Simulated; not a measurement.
Theory: DFT PBE, scalar-relativistic, plane waves, PAW. Cutoff 420 eV, Γ-centred meshes of about 0.25 Å⁻¹ or finer for metals and 0.3 Å⁻¹ for insulators (2π included), Gaussian smearing. No spin polarisation.

All energies are static (0 K, no zero-point motion).

Two forms of Bi₄BN₃ were relaxed alike.

1. Space group P4/mmm (No. 123), tetragonal, a = 3.634 Å, c = 10.439 Å. Around B lie 6 Bi at 2.57–2.62 Å; around Bi on a site of symmetry 4mm lie 5 N at 2.57–2.60 Å and 1 B at 2.62 Å; Bi on a site of symmetry 4/mmm has 4 B at 2.57 Å and 2 N at 2.64 Å; Bi on a second site of symmetry 4/mmm has 6 N at 2.57–2.58 Å; N on a site of symmetry 4mm is surrounded by 6 Bi at 2.57–2.64 Å; 1 more site not described.

2. Space group I4/mmm (No. 139), tetragonal, a = 5.117 Å, c = 10.472 Å. B has 6 Bi at 2.56–2.61 Å; Bi on a site of symmetry mmm has 2 B at 2.56 Å and 4 N at 2.56–2.62 Å; Bi on a site of symmetry 4mm is surrounded by 5 N at 2.56–2.62 Å and 1 B at 2.61 Å; N on a site of symmetry -4m2 has 6 Bi at 2.56–2.62 Å; N on a site of symmetry 4/mmm has 6 Bi at 2.56–2.62 Å.

Question: Which arrangement of the elements on these sites is preferred, and by what margin?

Answer: Cell 2 is lower, by 9 meV/atom. The two share one framework of sites and differ in which element sits where. Cell 1 has space group P4/mmm (No. 123), 17.2 Å³/atom and no gap on its mesh; cell 2 has space group I4/mmm (No. 139), 17.1 Å³/atom and no gap. Counting B or N atoms around Bi (for each partner element, those within 1.25 times its shortest distance or 1.15 times the sum of covalent radii, where it is the nearest in units of that sum or under 1.3), cell 1 and cell 2 both have Bi 6. Even the lower one lies +0.91 eV/atom against the reference forms of the elements (uncorrected), so neither is stable at this level. Both come from trial cells of a structure search, whose lowest cell (Cm, 18.9 Å³/atom) lies 85 meV/atom below the lower of the two.

The k mesh leaves some 4 meV/atom of noise in the energy of each metallic cell. Spin–orbit coupling, which can matter for Bi, is left out. Cells relaxed within their symmetry can be saddle points.

Time and hardware: 3 of the runs behind this (PBE cell relaxation; inputs of 8 atoms) took 89 s to 3.3 min of wall time each, on one thread of Intel Xeon Platinum 8375C (Ice Lake). Launch command: `dft run input.yaml --threads 1 --pin off --max-ram 2560MiB --backend cpu --events-out ev --progress --plain --runs-dir out`. The hosts were shared with other jobs. The program was a development build.
